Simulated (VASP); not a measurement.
# NaCl: phonons on a machine-learned force field

NaCl, Pm-3m (no. 221), 2 atoms in the cell. PBEsol, phonons by finite differences on a machine-learned force field; PAW potentials Cl, Na (PBE set).

Atoms in the training cell: 54; Temperature the field is meant for (K): 700.

## Input

INCAR.step1:
```
SYSTEM = NaCl
EDIFFG = -1E-4
IBRION = 2
ISIF = 3
LCHARG = .False.
LWAVE = .False.
ML_LMLFF = .True.
ML_MODE = run
NSW = 300
```

INCAR.step2:
```
SYSTEM = NaCl
IBRION = 6
ISIF = 2
LCHARG = .False.
LPHON_DISPERSION = .True.
LWAVE = .False.
ML_LMLFF = .True.
ML_MODE = run
NFREE = 4
NSW = 1
PHON_NWRITE = -3
POTIM = 0.015
```

KPOINTS:
```
k-points
0
Gamma
  1 1 1
```

QPOINTS:
```
path GXMGRX,MR
10
line-mode
reciprocal
 0.0000000000  0.0000000000  0.0000000000  G
 0.0000000000  0.5000000000  0.0000000000  X

 0.0000000000  0.5000000000  0.0000000000  X
 0.5000000000  0.5000000000  0.0000000000  M

 0.5000000000  0.5000000000  0.0000000000  M
 0.0000000000  0.0000000000  0.0000000000  G

 0.0000000000  0.0000000000  0.0000000000  G
 0.5000000000  0.5000000000  0.5000000000  R

 0.5000000000  0.5000000000  0.5000000000  R
 0.0000000000  0.5000000000  0.0000000000  X

 0.5000000000  0.5000000000  0.0000000000  M
 0.5000000000  0.5000000000  0.5000000000  R
```

POSCAR.step1:
```
NaCl
1.0
    3.5021900000      0.0000000000      0.0000000000
    0.0000000000      3.5021900000      0.0000000000
    0.0000000000      0.0000000000      3.5021900000
Cl Na
1 1
Direct
    0.5000000000      0.5000000000      0.5000000000
    0.0000000000      0.0000000000      0.0000000000
```

POSCAR.step2:
```
NaCl
1.0
   24.5153300000      0.0000000000      0.0000000000
    0.0000000000     24.5153300000      0.0000000000
    0.0000000000      0.0000000000     24.5153300000
Cl Na
343 343
Direct
    0.0714285714      0.0714285714      0.0714285714
    0.0714285714      0.0714285714      0.2142857143
    0.0714285714      0.0714285714      0.3571428571
    0.0714285714      0.0714285714      0.5000000000
    0.0714285714      0.0714285714      0.6428571429
    0.0714285714      0.0714285714      0.7857142857
    0.0714285714      0.0714285714      0.9285714286
    0.0714285714      0.2142857143      0.0714285714
    0.0714285714      0.2142857143      0.2142857143
    0.0714285714      0.2142857143      0.3571428571
    0.0714285714      0.2142857143      0.5000000000
    0.0714285714      0.2142857143      0.6428571429
    0.0714285714      0.2142857143      0.7857142857
    0.0714285714      0.2142857143      0.9285714286
    0.0714285714      0.3571428571      0.0714285714
    0.0714285714      0.3571428571      0.2142857143
    0.0714285714      0.3571428571      0.3571428571
    0.0714285714      0.3571428571      0.5000000000
    0.0714285714      0.3571428571      0.6428571429
    0.0714285714      0.3571428571      0.7857142857
    0.0714285714      0.3571428571      0.9285714286
    0.0714285714      0.5000000000      0.0714285714
    0.0714285714      0.5000000000      0.2142857143
    0.0714285714      0.5000000000      0.3571428571
    0.0714285714      0.5000000000      0.5000000000
    0.0714285714      0.5000000000      0.6428571429
    0.0714285714      0.5000000000      0.7857142857
    0.0714285714      0.5000000000      0.9285714286
    0.0714285714      0.6428571429      0.0714285714
    0.0714285714      0.6428571429      0.2142857143
    0.0714285714      0.6428571429      0.3571428571
    0.0714285714      0.6428571429      0.5000000000
    0.0714285714      0.6428571429      0.6428571429
    0.0714285714      0.6428571429      0.7857142857
    0.0714285714      0.6428571429      0.9285714286
    0.0714285714      0.7857142857      0.0714285714
    0.0714285714      0.7857142857      0.2142857143
    0.0714285714      0.7857142857      0.3571428571
    0.0714285714      0.7857142857      0.5000000000
    0.0714285714      0.7857142857      0.6428571429
    0.0714285714      0.7857142857      0.7857142857
    0.0714285714      0.7857142857      0.9285714286
    0.0714285714      0.9285714286      0.0714285714
    0.0714285714      0.9285714286      0.2142857143
    0.0714285714      0.9285714286      0.3571428571
    0.0714285714      0.9285714286      0.5000000000
    0.0714285714      0.9285714286      0.6428571429
    0.0714285714      0.9285714286      0.7857142857
    0.0714285714      0.9285714286      0.9285714286
    0.2142857143      0.0714285714      0.0714285714
    0.2142857143      0.0714285714      0.2142857143
    0.2142857143      0.0714285714      0.3571428571
    0.2142857143      0.0714285714      0.5000000000
    0.2142857143      0.0714285714      0.6428571429
    0.2142857143      0.0714285714      0.7857142857
    0.2142857143      0.0714285714      0.9285714286
    0.2142857143      0.2142857143      0.0714285714
    0.2142857143      0.2142857143      0.2142857143
    0.2142857143      0.2142857143      0.3571428571
    0.2142857143      0.2142857143      0.5000000000
    0.2142857143      0.2142857143      0.6428571429
    0.2142857143      0.2142857143      0.7857142857
    0.2142857143      0.2142857143      0.9285714286
    0.2142857143      0.3571428571      0.0714285714
    0.2142857143      0.3571428571      0.2142857143
    0.2142857143      0.3571428571      0.3571428571
    0.2142857143      0.3571428571      0.5000000000
    0.2142857143      0.3571428571      0.6428571429
    0.2142857143      0.3571428571      0.7857142857
[... 565 lines left out ...]
    0.7142857143      0.8571428571      0.5714285714
    0.7142857143      0.8571428571      0.7142857143
    0.7142857143      0.8571428571      0.8571428571
    0.8571428571      0.0000000000      0.0000000000
    0.8571428571      0.0000000000      0.1428571429
    0.8571428571      0.0000000000      0.2857142857
    0.8571428571      0.0000000000      0.4285714286
    0.8571428571      0.0000000000      0.5714285714
    0.8571428571      0.0000000000      0.7142857143
    0.8571428571      0.0000000000      0.8571428571
    0.8571428571      0.1428571429      0.0000000000
    0.8571428571      0.1428571429      0.1428571429
    0.8571428571      0.1428571429      0.2857142857
    0.8571428571      0.1428571429      0.4285714286
    0.8571428571      0.1428571429      0.5714285714
    0.8571428571      0.1428571429      0.7142857143
    0.8571428571      0.1428571429      0.8571428571
    0.8571428571      0.2857142857      0.0000000000
    0.8571428571      0.2857142857      0.1428571429
    0.8571428571      0.2857142857      0.2857142857
    0.8571428571      0.2857142857      0.4285714286
    0.8571428571      0.2857142857      0.5714285714
    0.8571428571      0.2857142857      0.7142857143
    0.8571428571      0.2857142857      0.8571428571
    0.8571428571      0.4285714286      0.0000000000
    0.8571428571      0.4285714286      0.1428571429
    0.8571428571      0.4285714286      0.2857142857
    0.8571428571      0.4285714286      0.4285714286
    0.8571428571      0.4285714286      0.5714285714
    0.8571428571      0.4285714286      0.7142857143
    0.8571428571      0.4285714286      0.8571428571
    0.8571428571      0.5714285714      0.0000000000
    0.8571428571      0.5714285714      0.1428571429
    0.8571428571      0.5714285714      0.2857142857
    0.8571428571      0.5714285714      0.4285714286
    0.8571428571      0.5714285714      0.5714285714
    0.8571428571      0.5714285714      0.7142857143
    0.8571428571      0.5714285714      0.8571428571
    0.8571428571      0.7142857143      0.0000000000
    0.8571428571      0.7142857143      0.1428571429
    0.8571428571      0.7142857143      0.2857142857
    0.8571428571      0.7142857143      0.4285714286
    0.8571428571      0.7142857143      0.5714285714
    0.8571428571      0.7142857143      0.7142857143
    0.8571428571      0.7142857143      0.8571428571
    0.8571428571      0.8571428571      0.0000000000
    0.8571428571      0.8571428571      0.1428571429
    0.8571428571      0.8571428571      0.2857142857
    0.8571428571      0.8571428571      0.4285714286
    0.8571428571      0.8571428571      0.5714285714
    0.8571428571      0.8571428571      0.7142857143
    0.8571428571      0.8571428571      0.8571428571
```

Commands (each step's output is kept before the next begins):
```
cat potpaw_PBE.64/Cl/POTCAR potpaw_PBE.64/Na/POTCAR > POTCAR
cp ../ML_FF.fit ML_FF
cp INCAR.step1 INCAR
cp POSCAR.step1 POSCAR
mpirun -np 1 vasp_gam > vasp.out
cp INCAR.step2 INCAR
cp POSCAR.step2 POSCAR
mpirun -np 4 vasp_gam > vasp.out
```

## Result

- Highest frequency (cm⁻¹): 218
- Lowest frequency, negative if imaginary (cm⁻¹): -94.9
- Atoms in the supercell: 686

Frequencies at the named points (cm⁻¹):

| Point | Frequencies |
|---|---|
| G | -0, -0, 0, 60, 60, 60 |
| X | -62, -62, 45, 45, 183, 208 |
| M | -95, -35, 110, 110, 162, 162 |
| R | 122, 122, 122, 137, 137, 137 |

Limits: this is another structure than the stable one of the compound; negative frequencies stand for imaginary ones: by this field the lattice is unstable there, or the field fails; DFT wasn't run to tell which; the field has no long-range dipole term, so there is no LO-TO splitting; the phonons are those of the given lattice: the second step repeats it, not the cell that the first step relaxed.

VASP 6.6.1 took 768 s on 4 cores (Intel Xeon 6975P-C (Granite Rapids)), a shared host.
